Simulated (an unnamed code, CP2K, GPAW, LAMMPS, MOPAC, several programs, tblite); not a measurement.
Many methods on one cell: Si₃Ge (ordering on diamond)

Si₃Ge as one 4-atom ordering (R3m) on the diamond lattice, relaxed with r2SCAN in the unnamed code, was computed with several methods. The symmetry is R3m (No. 160, trigonal); a = 3.885 Å, c = 19.023 Å in the conventional setting, 20.72 Å³ an atom. Si is surrounded by 3 Si at 2.37 Å and 1 Ge at 2.40 Å; Si is surrounded by 1 Si at 2.35 Å and 3 Ge at 2.39 Å; Si is surrounded by 4 Si at 2.35–2.37 Å; Ge is surrounded by 4 Si at 2.39–2.40 Å. The cell comes from a prototype generator: it can be a known phase or a hypothetical one. Spin polarisation is off.

```cif
data_structure
_symmetry_space_group_name_H-M 'R3m:H'
_symmetry_Int_Tables_number 160
_cell_length_a 3.8853
_cell_length_b 3.8853
_cell_length_c 19.0229
_cell_angle_alpha 90.000
_cell_angle_beta 90.000
_cell_angle_gamma 120.000
_cell_volume 248.69
loop_
_atom_site_label
_atom_site_type_symbol
_atom_site_symmetry_multiplicity
_atom_site_Wyckoff_symbol
_atom_site_fract_x
_atom_site_fract_y
_atom_site_fract_z
_atom_site_occupancy
Si1 Si 3 a 0.00000 0.00000 0.00134 1
Si2 Si 3 a 0.33333 0.66667 0.16537 1
Si3 Si 3 a 0.33333 0.66667 0.04167 1
Ge1 Ge 3 a 0.66667 0.33333 0.20828 1
```

Gaps and times are for a single point on this cell; volume and bulk modulus come from each method's own relaxation or energy curve at fixed shape, which is too stiff where a cell has free coordinates or axes. Times are rough, from shared hosts (Arm Neoverse V1), and each method has its own mesh and cell size. A double dagger marks a value from a curve with shape and coordinates held. PM6 (MOPAC): levels, charges or heat of formation failed a check of plausibility, so no values are given. A star marks a curve whose lowest point is an end point. PM6 (MOPAC), PM7 (MOPAC), GFN1-xTB (tblite), GFN2-xTB (tblite) treat a cluster of cells at its zone centre, which samples few k points: where these miss a band edge, the gap comes out too large for that reason alone. Gaps from k meshes are read at a limited set of points (mesh, symmetry points, PBE's band edges), so each method's own least gap may be somewhat smaller. Force fields have no electrons; where one was fitted to this phase, its volume and modulus reflect the fit. xTB and the PM methods were fitted mostly to molecules, and can miss a solid's gap by electronvolts. Minimal bases can be far off for gaps. GLLB-SC's gap includes the derivative discontinuity. d marks a direct gap, i an indirect one (no mark: not told apart), a dash a value that wasn't computed or didn't pass its checks.

```csv
method,kind,gap (eV),own volume (Å³/atom),bulk modulus (GPa),atoms computed,processor time
SiCGe.tersoff (LAMMPS),force field,–,20.64,92‡,4,–
light PBE (260 eV and a coarse mesh),light plane-wave,0.52 i,–,–,4,2 s
PBE,semilocal,0.53 i,21.17,82‡,4,13 s
PBE/single zeta (GPAW),small basis,1.43 d,–,–,4,–
GFN1-xTB (tblite),tight binding,0.60,22.83*‡,79*‡,108,–
PBE/SZV (CP2K),small basis,2.48 d,21.72‡,87‡,4,–
GFN2-xTB (tblite),tight binding,1.63,20.02‡,99‡,108,–
PBE/DZVP (CP2K),small basis,0.54 i,21.22‡,82‡,4,–
PM7 (MOPAC),semi-empirical,5.66,18.71*‡,192*‡,108,–
r2SCAN,semilocal,0.72 i,20.72,91‡,4,30 s
GLLB-SC (GPAW),model potential,0.94,–,–,4,–
PM6 (MOPAC),semi-empirical,–,–,–,108,–
```

Against r2SCAN (0.72 eV) and with closed or daggered gaps left aside, the nearest gap at the points sampled is that of GFN1-xTB (tblite) (-0.12 eV) and the farthest that of PM7 (MOPAC) (+4.94 eV). r2SCAN is only a yardstick of convenience: semilocal gaps usually lie below measured ones, which GLLB-SC and hybrids aim to mend.

Volumes against r2SCAN's: SiCGe.tersoff (LAMMPS) -0.4 %, PBE +2.2 %.

Spin-orbit coupling is left out.
